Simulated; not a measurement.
input.yaml

```yaml
crystal:
  lattice:
    - [-1.4313465391, 1.4313465391, 1.4313465391]
    - [1.4313465391, -1.4313465391, 1.4313465391]
    - [1.4313465391, 1.4313465391, -1.4313465391]
  atoms:
    - { symbol: Cr, position: [0.0, 0.0, 0.0] }
hamiltonian:
  xc: revpbe0
  pseudopotentials:
    kind: paw
    paw:
      Cr: "pseudopotentials/Cr.paw"
basis:
  ecutwfc: 420
  fft_grid_basis: typed
kpoints:
  mp_grid: { grid: [8, 8, 8], shift: [0, 0, 0] }
magnetization:
  spin_polarized: false
scf:
  occupations: { method: fermi_dirac, width: 0.1 }
```

Terminal output

```
Engine: dft, x86_64-unknown-linux-gnu
Pseudopotentials: kind: paw
Pseudopotential: Cr, paw, valence charge 14, recommended cutoff 420 eV (normal) 
Functional definition: revPBE0
  parameter a = 0.25
  parameter kappa = 1.245
  parameter beta = 0.06672455060314922
  exchange = (1 - a)*pbe_x(kappa = kappa, mu = beta*pi^2/3) + a*exact_x
  correlation = pbe_c(beta = beta)
Crystal: 1 atoms, lattice volume = 11.730 Å³
Basis set: ecut = 420 eV, 225 PW (Γ)
Bands: 11, of which v1, the nominal top of the filled ones, is band 7 counted from 1 (6 counted from 0)
Symmetry: 48 space group operations
Space group: Im-3m (ITA 229), of the structure as read, at distance tolerance 2.3e-5 Å
k-points: 29 of 512
Non-local potential: Cr, projectors of the file, l = 0: 3, l = 1: 2, l = 2: 3, l = 3: 1
PAW form: soft (Blöchl's): semilocal exchange-correlation on the pseudo side does not see the compensation charge
PAW frozen core: Cr, regenerated for the run's functional, and the local potential with it (the file was generated under x = pbe(κ = 0.804, μ = 0.2195149727645171), c = pbe(β = 0.06672455060314922))
PAW one-centre angular grid: Cr, 590 points (default); XC on 64 Gauss nodes
Initial density: superposition of atomic densities (neutral atoms: chi_scale 0, normalization atom), corrected by the library's trained network
Initial wavefunctions: pseudopotential atomic-orbital guess
Functional: x = revpbe(κ = 1.245, μ = 0.2195149727645171), c = pbe(β = 0.06672455060314922), warm-up for x = 0.75 revpbe(κ = 1.245, μ = 0.2195149727645171) + 0.25 exact, c = pbe(β = 0.06672455060314922)
SCF iter   1: F=—  HF=-3380.947066 eV  |F-HF|=—  |Δ(HF+E_count)|=         —  Δρ=2.70e-3  dr2=4.46e-4  ethr=1.77e-3  ⟨swp⟩=6.3  Hψ=1266  notcnv=0
SCF iter   2: F=—  HF=-3380.947516 eV  |F-HF|=—  |Δ(HF+E_count)|=   4.50e-4  Δρ=1.54e-3  dr2=9.95e-5  ethr=3.19e-6  ⟨swp⟩=3.2  Hψ=724  notcnv=0
SCF iter   3: F=—  HF=-3380.947567 eV  |F-HF|=—  |Δ(HF+E_count)|=   5.12e-5  Δρ=7.31e-4  dr2=1.34e-5  ethr=7.10e-7  ⟨swp⟩=3.0  Hψ=632  notcnv=0
iter 4 solved again at ethr=1.85e-9 eV; its pass at ethr=9.57e-8 eV (dr2=2.59e-7 eV) is discarded
SCF iter   4: F=—  HF=-3380.947641 eV  |F-HF|=—  |Δ(HF+E_count)|=   7.45e-5  Δρ=1.20e-4  dr2=2.46e-7  ethr=1.85e-9  ⟨swp⟩=3.3  Hψ=1201  notcnv=0
SCF iter   5: F=—  HF=-3380.947643 eV  |F-HF|=—  |Δ(HF+E_count)|=   2.21e-6  Δρ=1.09e-5  dr2=3.90e-9  ethr=1.76e-9  ⟨swp⟩=2.8  Hψ=574  notcnv=0
SCF iter   6: F=-3380.947643 eV  HF=-3380.947643 eV  |F-HF|=1.36e-10  |Δ(HF+E_count)|=   1.17e-8  Δρ=1.45e-6  dr2=1.15e-10  ethr=2.79e-11  ⟨swp⟩=3.3  Hψ=700  notcnv=0
SCF 1 converged in 6 iterations: F = -3380.947643 eV  dr2 = 1.15e-10
Initial density: handed on by an earlier stage of this run
Initial wavefunctions: those handed on with the density
Functional: x = 0.75 revpbe(κ = 1.245, μ = 0.2195149727645171) + 0.25 exact, c = pbe(β = 0.06672455060314922)
Frozen-core exchange: fock
iter 1 solved again at ethr=9.24e-4 eV; its pass at ethr=1.00e-1 eV (dr2=1.29e-1 eV) is discarded
SCF iter   1: F=—  HF=-3378.265975 eV  |F-HF|=—  |Δ(HF+E_count)|=         —  Δρ=4.25e-2  dr2=1.69e-1  ethr=9.24e-4  ⟨swp⟩=3.0  Hψ=1406  notcnv=0
SCF iter   2: F=—  HF=-3378.241797 eV  |F-HF|=—  |Δ(HF+E_count)|=   2.42e-2  Δρ=1.47e-2  dr2=1.71e-2  ethr=9.24e-4  ⟨swp⟩=3.1  Hψ=910  notcnv=0
SCF iter   3: F=—  HF=-3378.241972 eV  |F-HF|=—  |Δ(HF+E_count)|=   1.76e-4  Δρ=6.27e-3  dr2=4.27e-3  ethr=8.27e-5  ⟨swp⟩=3.0  Hψ=711  notcnv=0
SCF iter   4: F=-3378.249818 eV  HF=-3378.249829 eV  |F-HF|=1.09e-5  |Δ(HF+E_count)|=   7.86e-3  Δρ=7.16e-4  dr2=6.09e-5  ethr=6.69e-6  ⟨swp⟩=3.1  Hψ=708  notcnv=0
SCF 2 stopped early in 4 iterations: F = -3378.249818 eV  dr2 = 6.09e-5
hybrid outer 1: dexx = +7.106e-2 eV, tail = 3.12e-4 eV
Frozen-core exchange: fock
SCF iter   1: F=—  HF=-3378.250200 eV  |F-HF|=—  |Δ(HF+E_count)|=         —  Δρ=4.05e-4  dr2=1.61e-5  ethr=1.11e-5  ⟨swp⟩=2.9  Hψ=687  notcnv=0
SCF iter   2: F=—  HF=-3378.250231 eV  |F-HF|=—  |Δ(HF+E_count)|=   3.08e-5  Δρ=1.75e-4  dr2=3.30e-6  ethr=5.03e-8  ⟨swp⟩=3.6  Hψ=744  notcnv=0
SCF iter   3: F=—  HF=-3378.250237 eV  |F-HF|=—  |Δ(HF+E_count)|=   6.16e-6  Δρ=1.28e-4  dr2=7.60e-7  ethr=8.37e-9  ⟨swp⟩=2.9  Hψ=586  notcnv=0  defer=1
iter 4 solved again at ethr=1.00e-10 eV; its pass at ethr=2.33e-9 eV (dr2=1.40e-8 eV) is discarded
SCF iter   4: F=-3378.250238 eV  HF=-3378.250238 eV  |F-HF|=3.85e-9  |Δ(HF+E_count)|=   7.61e-7  Δρ=2.68e-5  dr2=6.99e-8  ethr=1.00e-10  ⟨swp⟩=3.0  Hψ=1289  notcnv=0  defer=2
SCF 3 converged in 4 iterations: F = -3378.250238 eV  dr2 = 6.99e-8
hybrid outer 2: dexx = +6.466e-5 eV, tail = 4.17e-7 eV, Δε = 2.05e-2 eV (about 9.15e-4 eV left of the loop's levels)
hybrid SCF converged: 2 outer / 8 inner (+6 warm-up), last move |dexx| = 6.47e-5 eV, tail = 4.17e-7 eV
Stability not checked: this state was not tested for a lower state beside it, because the functional holds exact exchange (a hybrid, or Hartree-Fock), whose exchange loop this test does not read (fock_operator; see scf.lower_state_search)
Free energy (F): -3378.250241 eV
Frozen-core exchange: fock
Harris-Foulkes:  -3378.250241 eV  (|F-HF|=3.85e-9)
Internal energy: -3378.250007 eV  (E = F + TS)
E sigma→0 (E₀):  -3378.250124 eV
Entropy (-TS):   -0.000235 eV (-0.235 meV/atom)
Fermi energy:    18.770217 eV
--- Per-component energies (eV) ---
  E_band       = -194.437846
  E_kinetic    = 342.552074
  E_local      = -1176.708610  (includes V_loc(G=0)·N_el)
  E_nonlocal   = 74.701800
  E_hartree    = 510.245566
  E_xc         = -108.428921
  E_vxc        = -138.061864  (∫ρ·V_xc dr)
  E_exx        = -59.577156  (= α·E_x^exact, valence–valence)
  E_paw        = -1166.854861  (= ΣΔE_a)
  E_vpaw       = -198.260242  (= ΣTr[D̂ρ^β])
  E_aug_tail   = 0.000336  (compensation charges beyond the density's cutoff)
  E_ewald      = -1793.961024
  E_core_change = -0.219211  (= ΣΔE_core)
  E_smearing   = -0.000235  (= −TS)
  E_closure    = -0.000000  (closes the sum)
  Σ components = -3378.250241   (vs F -3378.250241, Δ=-4.55e-13)
--- Band table (eV; the first three rows and the last of 29) ---
  k-point 0: bands = ["-58.9338", "-27.9399", "-27.9399", "-27.9399", "9.4453", "17.0811", "17.0811", "17.0811", "21.6591"]
  k-point 1: bands = ["-58.9032", "-28.0888", "-27.9849", "-27.9382", "10.1852", "16.7848", "17.0837", "17.8331", "21.3245"]
  k-point 2: bands = ["-58.8282", "-28.4426", "-28.0917", "-27.9340", "11.9933", "16.1063", "16.9393", "19.9699", "21.0472"]
  k-point 28: bands = ["-58.5751", "-28.5931", "-28.5931", "-28.5931", "13.8169", "13.8169", "22.0988", "22.0988", "22.0988"]
  guard bands above this table: 2 of the run's 11 bands. The solve was not asked for them (output.publish_guard_bands: true or output.eigenvalues: true publishes all)
```

Timing: the run behind this took 6.1 s on 4 threads (processor not recorded). The program was a development build.
